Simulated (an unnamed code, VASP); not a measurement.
# C61N2 (N-V-N): VASP beside the unnamed code

One calculation is typed for both programs; each brings its own data sets. How far apart do they land? The cell is taken from a series of runs on this material, whose earlier steps may have relaxed, scaled, displaced or heated it; both programs get it as it stands.

Main program and level: unnamed code; plane waves, with VASP 6.6.1 beside it; HSE06.

## Step 1: The structure

The cell holds 63 atoms: 61 C and 2 N. Cell: a = 7.108 Å, b = 7.108 Å, c = 7.108 Å, α = 90.0°, β = 90.0°, γ = 90.0°. It derives from C (C (Fd-3m)). Nearest the centre at fractional (0.500, 0.500, 0.500): C58 at 1.63 Å, C36 at 1.63 Å, N63 at 1.69 Å, N62 at 1.69 Å, C55 at 2.45 Å, C32 at 2.45 Å, C57 at 2.50 Å, C49 at 2.50 Å.

## Step 2: VASP: single point, HSE06

A single point takes one fixed geometry, so differences don't come from the geometry; what else differs is listed under the comparison.

Lines of VASP's logs that name or quote its potential files are left out.

The run reads the wave functions of an earlier VASP run, which isn't shown here.

Input file INCAR:

```
SYSTEM = C61N2
PREC = Accurate
ENCUT = 520
EDIFF = 1E-06
NELM = 100
ISMEAR = -1
SIGMA = 0.01
LREAL = Auto
ALGO = Normal
LHFCALC = .TRUE.
AEXX = 0.25
GGA = PE
HFSCREEN = 0.208
LASPH = .TRUE.
NBANDS = 171
ISPIN = 2
MAGMOM = 0 0 0 0 0 0 0 0 0 0 0 0 0 0 0 0 0 0 0 0 0 0 0 0 0 0 0 0 0 0 0 0 0 0 0 0 0 0 0 0 0 0 0 0 0 0 0 0 0 0 0 0 0 0 0 0 0 0 0 0 0 0 0
PRECFOCK = Fast
LORBIT = 11
LWAVE = .FALSE.
LCHARG = .FALSE.
ISIF = 2
NUPDOWN = 0
```

Input file POSCAR:

```
C61N2
1.0
    7.1076060000      0.0000000000      0.0000000000
    0.0000000000      7.1076060000      0.0000000000
    0.0000000000      0.0000000000      7.1076060000
C N
61 2
Direct
    0.9998517753      0.9996304428      0.0003254983
    0.0012657688      0.2505856618      0.2512800621
    0.2501020304      0.0018957500      0.2509010376
    0.2501018395      0.2502050371      0.0025895668
    0.1253768435      0.1254917228      0.1261858453
    0.1278555835      0.3774891890      0.3781839562
    0.3761209976      0.1275205676      0.3785149147
    0.3761210036      0.3778212507      0.1282146155
    0.9995831327      0.9996300573      0.5003262670
    0.9995746351      0.2487066515      0.7512494979
    0.2501028627      0.9973651405      0.7497518795
    0.2502701079      0.2502514298      0.5065974063
    0.1238879074      0.1227283516      0.6260151191
    0.1238874467      0.3739416604      0.8772276427
    0.3749461256      0.1228851196      0.8770708854
    0.9995827708      0.4996307356      0.0003261229
    0.9995744783      0.7505546238      0.2494019635
    0.2502693557      0.5059025518      0.2509459208
    0.2501025051      0.7490573725      0.9980619596
    0.1238878318      0.6253200989      0.1234241061
    0.1238878845      0.8765321783      0.3746376763
    0.3749453794      0.8763761966      0.1235821183
    0.0003207268      0.4996299993      0.5003256751
    0.0012665850      0.7486750381      0.7493709751
    0.2502687513      0.4933586439      0.7497058861
    0.2502700782      0.7490101021      0.4940543943
    0.1278551876      0.6217727844      0.6224682801
    0.1253775961      0.8737703799      0.8744654585
    0.3761214415      0.6214405036      0.8724366080
    0.3761215874      0.8717416158      0.6221361570
    0.4995106149      0.9996303107      0.0003260121
    0.5001956143      0.2560455422      0.2567408308
    0.7491223446      0.9993682303      0.2506018715
    0.7491223330      0.2499067804      0.0000632730
    0.6253565003      0.1253208553      0.1260157540
    0.6388475857      0.3702751013      0.3709708537
    0.8761350712      0.1238440664      0.3759278506
    0.8761345720      0.3752325206      0.1245402745
    0.5001189336      0.9996316537      0.5003260669
    0.4940884149      0.2495076115      0.7504500269
    0.7491221694      0.9998931224      0.7500508848
    0.7498890968      0.2515213164      0.5007736103
    0.6228497937      0.1262005922      0.6246593443
    0.6228490249      0.3752979959      0.8737555535
    0.8744247007      0.1243945553      0.8755613489
    0.8761305155      0.3740635358      0.6258916696
    0.5001190155      0.4996304649      0.0003265198
    0.4940880402      0.7497549620      0.2502040281
    0.7498876082      0.5000792792      0.2522191772
    0.7491221122      0.7493548735      0.0005890094
    0.6228491731      0.6239644544      0.1268964089
    0.6228491104      0.8730613027      0.3759933928
    0.8761302410      0.6251971104      0.3747592496
    0.8744245713      0.8748666180      0.1250902079
    0.5001969741      0.7432145931      0.7439100483
    0.7498885097      0.4991818831      0.7484334656
    0.7498895774      0.7477405836      0.4998788520
    0.6388514616      0.6289897046      0.6296840210
    0.6253571806      0.8739422955      0.8746381181
    0.8761350285      0.6240289805      0.8761119858
    0.8761344854      0.8754164187      0.6247252154
    0.3632454212      0.3620255159      0.6379322659
    0.3632472512      0.6372355435      0.3627220409
```

Input file KPOINTS:

```
Automatic mesh
0
Gamma
1 1 1
0 0 0
```

PAW data sets: C and N (PBE family, release 64).

Command:

```console
$ export OMP_NUM_THREADS=3
$ mpirun -np 1 vasp_gam
```

Numbers of over 12 decimals in the logs are rounded to 6 here.

The program printed:

```text
[banner, memory and clock lines left out]
running    1 mpi-ranks, on    1 nodes
[...]
Offloading initialized ...    1 GPUs detected
[...]
LDA part: xc-table for (Slater+PW92), standard interpolation
 found WAVECAR, reading the header
 POSCAR, INCAR and KPOINTS ok, starting setup
[...]
reading WAVECAR
 the WAVECAR file was read successfully
 initial charge from wavefunction
 entering main loop
       N       E                     dE             d eps       ncg     rms          rms(c)
DAV:   1    -0.653518832734E+03   -0.65352E+03   -0.85448E+00   728   0.785E+00    0.410E+00
DAV:   2    -0.653542965418E+03   -0.24133E-01   -0.16258E-01   776   0.102E+00    0.248E+00
DAV:   3    -0.653523500837E+03    0.19465E-01   -0.18314E-02   792   0.364E-01    0.135E+00
DAV:   4    -0.653518331524E+03    0.51693E-02   -0.62002E-03   816   0.203E-01    0.714E-01
[...]
DAV:   9    -0.653516300101E+03    0.97313E-05   -0.52986E-06   760   0.691E-03    0.338E-02
DAV:  10    -0.653516297798E+03    0.23027E-05   -0.15947E-06   512   0.377E-03    0.189E-02
DAV:  11    -0.653516297538E+03    0.26011E-06   -0.79736E-07   429   0.248E-03
   1 F= -.65351630E+03 E0= -.65351630E+03  d E =-.105509E-12  mag=     0.0000
```

From OUTCAR (step 2):

```text
  FREE ENERGIE OF THE ION-ELECTRON SYSTEM (eV)
  ---------------------------------------------------
  free  energy   TOTEN  =      -653.5162975379 eV

  energy  without entropy=     -653.5162975379  energy(sigma->0) =     -653.51629754

 magnetization (x)
# of ion       s       p       d       tot
------------------------------------------
    1       -0.000   0.000   0.000  -0.000
    2       -0.000   0.000   0.000   0.000
    3       -0.000  -0.000   0.000  -0.000
    4       -0.000  -0.000   0.000  -0.000
    5       -0.000  -0.000   0.000  -0.000
    6       -0.000  -0.000   0.000  -0.000
    7       -0.000  -0.000   0.000  -0.000
    8       -0.000  -0.000   0.000  -0.000
    9       -0.000   0.000   0.000   0.000
   10       -0.000  -0.000   0.000  -0.000
   11       -0.000  -0.000   0.000  -0.000
   12        0.000   0.000   0.000   0.000
   13       -0.000  -0.000   0.000  -0.000
[...]
--------------------------------------------------
tot         -0.000   0.000   0.000  -0.000

[... 1 further part left out ...]
```

The run ends at a pressure of -2.11 GPa, with forces up to 0.29 eV/Å.

## Step 3: unnamed code: single point, HSE06

The unnamed code runs on its default PAW (the set named soft_2) files.

The same cell, functional, mesh and smearing now go to the unnamed code.

Input file input.yaml:

```yaml
crystal:
  lattice:
    - [7.107606, 0.0, 0.0]
    - [0.0, 7.107606, 0.0]
    - [0.0, 0.0, 7.107606]
  atoms:
    - { symbol: C, position: [-0.00014822466, -0.00036955718, 0.00032549831] }
    - { symbol: C, position: [0.00126576881, 0.2505856618, 0.25128006207] }
    - { symbol: C, position: [0.25010203036, 0.00189574999, 0.25090103764] }
    - { symbol: C, position: [0.25010183955, 0.25020503714, 0.00258956678] }
    - { symbol: C, position: [0.12537684347, 0.12549172283, 0.12618584535] }
    - { symbol: C, position: [0.12785558348, 0.37748918899, 0.37818395616] }
    - { symbol: C, position: [0.37612099764, 0.1275205676, 0.37851491471] }
    - { symbol: C, position: [0.37612100359, 0.37782125072, 0.12821461548] }
    - { symbol: C, position: [-0.00041686728, -0.00036994271, 0.50032626704] }
    - { symbol: C, position: [-0.00042536495, 0.24870665147, 0.75124949788] }
    - { symbol: C, position: [0.2501028627, -0.00263485951, 0.74975187954] }
    - { symbol: C, position: [0.25027010795, 0.25025142981, 0.50659740635] }
    - { symbol: C, position: [0.12388790743, 0.12272835162, 0.62601511906] }
    - { symbol: C, position: [0.12388744668, 0.37394166036, 0.87722764272] }
    - { symbol: C, position: [0.37494612558, 0.12288511956, 0.87707088542] }
    - { symbol: "N", position: [0.3632454212, 0.36202551588, 0.63793226591] }
    - { symbol: C, position: [-0.00041722922, 0.49963073557, 0.00032612293] }
    - { symbol: C, position: [-0.00042552174, 0.75055462383, 0.24940196353] }
    - { symbol: C, position: [0.25026935567, 0.50590255177, 0.25094592081] }
    - { symbol: C, position: [0.25010250505, 0.74905737247, -0.00193804042] }
    - { symbol: C, position: [0.1238878318, 0.62532009895, 0.12342410612] }
    - { symbol: C, position: [0.1238878845, 0.87653217829, 0.37463767627] }
    - { symbol: "N", position: [0.36324725116, 0.63723554346, 0.36272204091] }
    - { symbol: C, position: [0.37494537938, 0.87637619659, 0.12358211829] }
    - { symbol: C, position: [0.00032072685, 0.4996299993, 0.50032567514] }
    - { symbol: C, position: [0.00126658498, 0.74867503809, 0.74937097506] }
    - { symbol: C, position: [0.25026875128, 0.49335864391, 0.74970588608] }
    - { symbol: C, position: [0.25027007816, 0.74901010207, 0.49405439434] }
    - { symbol: C, position: [0.12785518759, 0.62177278443, 0.62246828007] }
    - { symbol: C, position: [0.12537759613, 0.87377037987, 0.87446545853] }
    - { symbol: C, position: [0.37612144149, 0.6214405036, 0.87243660801] }
    - { symbol: C, position: [0.37612158736, 0.87174161584, 0.62213615696] }
    - { symbol: C, position: [0.49951061488, -0.00036968925, 0.00032601212] }
    - { symbol: C, position: [0.50019561426, 0.25604554225, 0.25674083079] }
    - { symbol: C, position: [0.74912234456, -0.00063176974, 0.25060187152] }
    - { symbol: C, position: [0.74912233297, 0.24990678035, 6.327297e-05] }
    - { symbol: C, position: [0.62535650028, 0.12532085529, 0.12601575405] }
    - { symbol: C, position: [0.63884758574, 0.37027510134, 0.37097085369] }
    - { symbol: C, position: [0.87613507125, 0.1238440664, 0.37592785063] }
    - { symbol: C, position: [0.87613457197, 0.37523252064, 0.12454027446] }
    - { symbol: C, position: [0.50011893359, -0.00036834628, 0.50032606687] }
    - { symbol: C, position: [0.49408841492, 0.24950761148, 0.75045002691] }
    - { symbol: C, position: [0.74912216942, -0.00010687757, 0.75005088478] }
    - { symbol: C, position: [0.74988909681, 0.25152131637, 0.50077361027] }
    - { symbol: C, position: [0.62284979372, 0.12620059216, 0.62465934428] }
    - { symbol: C, position: [0.62284902493, 0.37529799585, 0.87375555355] }
    - { symbol: C, position: [0.87442470069, 0.12439455534, 0.8755613489] }
    - { symbol: C, position: [0.87613051546, 0.37406353575, 0.62589166955] }
    - { symbol: C, position: [0.50011901552, 0.49963046493, 0.00032651976] }
    - { symbol: C, position: [0.49408804018, 0.74975496202, 0.25020402809] }
    - { symbol: C, position: [0.74988760816, 0.50007927919, 0.25221917717] }
    - { symbol: C, position: [0.74912211221, 0.7493548735, 0.00058900937] }
    - { symbol: C, position: [0.62284917309, 0.62396445441, 0.12689640893] }
    - { symbol: C, position: [0.6228491104, 0.87306130266, 0.37599339276] }
    - { symbol: C, position: [0.87613024098, 0.62519711035, 0.37475924962] }
    - { symbol: C, position: [0.87442457132, 0.874866618, 0.12509020793] }
    - { symbol: C, position: [0.50019697406, 0.74321459306, 0.74391004826] }
    - { symbol: C, position: [0.74988850974, 0.4991818831, 0.74843346564] }
    - { symbol: C, position: [0.74988957742, 0.74774058364, 0.49987885201] }
    - { symbol: C, position: [0.63885146156, 0.62898970457, 0.62968402099] }
    - { symbol: C, position: [0.62535718063, 0.87394229548, 0.87463811813] }
    - { symbol: C, position: [0.87613502849, 0.6240289805, 0.87611198583] }
    - { symbol: C, position: [0.87613448537, 0.87541641866, 0.62472521537] }
  host:
    repeats: [2, 2, 2]
    atoms:
      - { symbol: C, position: [0.0, 0.0, 0.0] }
      - { symbol: C, position: [0.0, 0.5, 0.5] }
      # ... 6 more atoms of the perfect host
basis:
  ecutwfc: 420
  xc_grid: 2
hamiltonian:
  xc: hse06
kpoints:
  mp_grid: { grid: [1, 1, 1] }
magnetization:
  spin_polarized: true
  initial_magnetization: 0
  spin_locking: { lock_magnetization: hard }
scf:
  occupations: { method: fermi_dirac, width: 0.01 }
  max_iter: 80
  n_extra_bands: 16
  lower_state_search: "off"
output:
  forces: true
checkpoint:
  read: "../exc.ground.q0.run"
  write: "../exc0_q0.ground.l0.25.run"
  compress: false
  write_wavefunctions: false
  write_every: 100000
```

Command:

```console
$ dft run input.yaml --threads 4 --pin off --max-ram 11304MiB --backend cpu --events-out ev --progress --plain --runs-dir out
```

The program printed:

```text
Warning: the atoms were moved onto the symmetric positions of the space group found under crystal.symmetry.tolerance 1.0e-5 (fractional; no operation is sought that the atoms, as they stand in a round, miss by more than twice it, and no atom is moved by as much as it), and the run uses the moved positions. Before a round's move an operation carried an atom to 4.09e-5 Å from where it should land, the largest such dist [...]
[...]
hybrid SCF converged: 2 outer / 11 inner (+6 warm-up), last move |dexx| = 2.19e-6 eV, tail = 3.66e-9 eV
Magnetization: 0.0000 μB (127.0000 up, 127.0000 down)
Absolute magnetization: 0.0000 μB (∫|ρ↑−ρ↓|)
Spin contamination: 0.0000 ħ² per cell (⟨S²⟩ above its minimum at these occupations)
Per-site moments (μB) at R_I (Å): [(0.0, 0.634699), (0.0, 0.633592), (0.0, 0.631451), (0.0, 0.631451), (0.0, 0.631451), (0.0, 0.629519), (0.0, 0.632696), (0.0, 0.632696), (0.0, 0.629800), (0.0, 0.632700), (0.0, 0.631451), (0.0, 0.604465), (0.0, 0.631565), (0.0, 0.631565), (0.0, 0.628136), (0.0, 0.604000), (0.0, 0.629800), (0.0, 0.632700), (0.0, 0.604465), (0.0, 0.631451), (0.0, 0.631565), (0.0, 0.631565), (0.0, 0.604 [...]
Free energy (F): -16060.729321 eV
Frozen-core exchange: fock
Harris-Foulkes:  -16060.729321 eV  (|F-HF|=4.66e-10)
Internal energy: -16060.729321 eV  (E = F + TS)
E sigma→0 (E₀):  -16060.729321 eV
Fermi energy:    14.613128 (↑ 14.613128, ↓ 14.613128) eV
--- Per-component energies (eV) ---
  E_band       = 682.057362
  E_kinetic    = 5909.739924
  E_local      = -4190.672042  (includes V_loc(G=0)·N_el)
  E_nonlocal   = 1684.838655
  E_hartree    = 968.098068
  E_xc         = -2503.985927
  E_vxc        = -3079.651918  (∫ρ·V_xc dr)
  E_exx        = -586.350969  (= α·E_x^exact, valence–valence)
  E_paw        = -6311.185041  (= ΣΔE_a)
  E_vpaw       = -405.692406  (= ΣTr[D̂ρ^β])
  E_aug_tail   = 0.000694  (compensation charges beyond the density's cutoff)
  E_ewald      = -11030.118077
  E_core_change = -1.094606  (= ΣΔE_core)
  E_smearing   = -0.000000  (= −TS)
  E_closure    = 0.000001  (closes the sum)
  Σ components = -16060.729321   (vs F -16060.729321, Δ=1.82e-12)
--- Forces (eV/Å), atoms counted from 1 ---
  atom   1  C     -0.00962425    -0.00000000     0.00000000
  atom   2  C     -0.00750616    -0.00685156    -0.00685156
  atom   3  C     -0.00572312    -0.00700786    -0.00554162
  atom   4  C     -0.00572312    -0.00554162    -0.00700786
  atom   5  C      0.01992246     0.00580644     0.00580644
  atom   6  C      0.00465836    -0.00289856    -0.00289856
  atom   7  C      0.01373457    -0.01225027    -0.00548951
  atom   8  C      0.01373457    -0.00548951    -0.01225027
  atom   9  C     -0.04297713    -0.00000000     0.00000000
  atom  10  C     -0.02166603    -0.00086810     0.00086810
  atom  11  C     -0.00572312     0.00700786     0.00554162
  atom  12  C     -0.04768015    -0.02034738     0.06726409
  atom  13  C      0.02531508    -0.00189469    -0.03408461
  atom  14  C      0.02531508     0.03408461     0.00189469
  atom  15  C      0.03739029     0.00258692    -0.00258692
  atom  16  N     -0.06806010    -0.00195354     0.00195354
  atom  17  C     -0.04297713    -0.00000000     0.00000000
  atom  18  C     -0.02166603     0.00086810    -0.00086810
  atom  19  C     -0.04768015     0.06726409    -0.02034738
  atom  20  C     -0.00572312     0.00554162     0.00700786
  atom  21  C      0.02531508    -0.03408461    -0.00189469
  atom  22  C      0.02531508     0.00189469     0.03408461
  atom  23  N     -0.06806010     0.00195354    -0.00195354
  atom  24  C      0.03739029    -0.00258692     0.00258692
[...]
atom  56  C      0.02030413     0.00851695    -0.00851695
  atom  57  C     -0.21234947    -0.09623765    -0.09623765
  atom  58  C      0.02964707     0.04133624     0.02758475
  atom  59  C      0.02964707     0.02758475     0.04133624
  atom  60  C      0.16766865    -0.17587709    -0.17587709
  atom  61  C      0.12806524    -0.02326023    -0.02326023
  atom  62  C      0.02712206    -0.01684980     0.01093992
  atom  63  C      0.02712206     0.01093992    -0.01684980
  max |Σ_I F_I| component: 6.44e-5 eV/Å
--- Band table (eV) ---
  k-point 0 ↑: bands = ["-11.2584", "-9.5768", "-9.2431", "-8.6583", "-8.6457", "-8.5459", "-8.3413", "-7.3828", "-6.9745", "-6.3149", "-6.3044", "-6.3013", "-6.2626", "-6.2360", "-6.2134", "-6.1599", "-6.1272", "-6.0704", "-5.5622", "-5.1019", "-5.0581", "-4.8239", "-4.4510", "-2.3172", "-2.1640", "-2.1452", "-2.1126", "-2.1114", "-1.7018", "-1.6989", "-1.6147", "-1.4498", "-1.3329", "-1.1877", "-1.0027", "-0.9523", [...]
  k-point 0 ↓: bands = ["-11.2584", "-9.5768", "-9.2431", "-8.6583", "-8.6457", "-8.5459", "-8.3413", "-7.3828", "-6.9745", "-6.3149", "-6.3044", "-6.3013", "-6.2626", "-6.2360", "-6.2134", "-6.1599", "-6.1272", "-6.0704", "-5.5622", "-5.1019", "-5.0581", "-4.8239", "-4.4510", "-2.3172", "-2.1640", "-2.1452", "-2.1126", "-2.1114", "-1.7018", "-1.6989", "-1.6147", "-1.4498", "-1.3329", "-1.1877", "-1.0027", "-0.9523", [...]
  guard bands above this table: 15 of the run's 143 bands. The solve was not asked for them (output.publish_guard_bands: true or output.eigenvalues: true publishes all)
```

The job ended after 21 s (4 threads of Arm Neoverse V2, shared host; peak memory 0.98 GiB).

## Step 4: Comparison

Known differences besides the potentials themselves: exact exchange at q = 0 is treated differently, which shows on coarse meshes; VASP keeps PBE cores, the unnamed code makes them for the functional; the cutoff is 420 eV in the unnamed code and 520 eV in VASP (PREC = Accurate, projectors in real space); VASP takes a coarser grid for exact exchange (PRECFOCK = Fast). Total energies have different zeros and are not compared.

Forces on 8 of the 63 atoms, those with the largest forces and the largest differences (eV/Å; atoms numbered as in POSCAR):

```csv
atom,"unnamed code x, y, z","VASP x, y, z"
C12,"-0.048, -0.020, 0.067","-0.053, -0.022, 0.047"
C31,"-0.098, 0.000, 0.000","-0.086, 0.000, 0.000"
C32,"-0.212, 0.096, 0.096","-0.211, 0.094, 0.094"
C35,"0.128, 0.023, 0.023","0.121, 0.024, 0.024"
C36,"0.168, 0.176, 0.176","0.139, 0.179, 0.179"
C55,"-0.212, -0.096, -0.096","-0.211, -0.094, -0.094"
C58,"0.168, -0.176, -0.176","0.139, -0.179, -0.179"
C59,"0.128, -0.023, -0.023","0.121, -0.024, -0.024"
```

The forces differ by 6.2 meV/Å r.m.s., which is 13.4 % of the r.m.s. force of 0.046 eV/Å (both taken over all components).

## Step 5: Summary of results

```yaml
r_m_s_force_difference_single_point_hse06: 6.2 meV/Å
```

What this shows: The r.m.s. force difference is 6.2 meV/Å (single point, HSE06), within the 12 meV/Å picked in this series as the mark of a large difference. How closely two codes agree says nothing of how well the functional describes the real material.

[Lines on the potential files, build, host, timing and source positions are cut from VASP's logs without a mark.]

[Logs are printed without paths, hosts, clocks, repeated set-up lines and the standing remarks that a program may print on its own settings, such as how far it seeks lower states.]

[Hosts, paths, dates, database ids (printed as entryN), source tags and the programs' standing remarks are cut or masked in the printed files.]

[VASP runs that did not converge can be left out without a line of their own.]
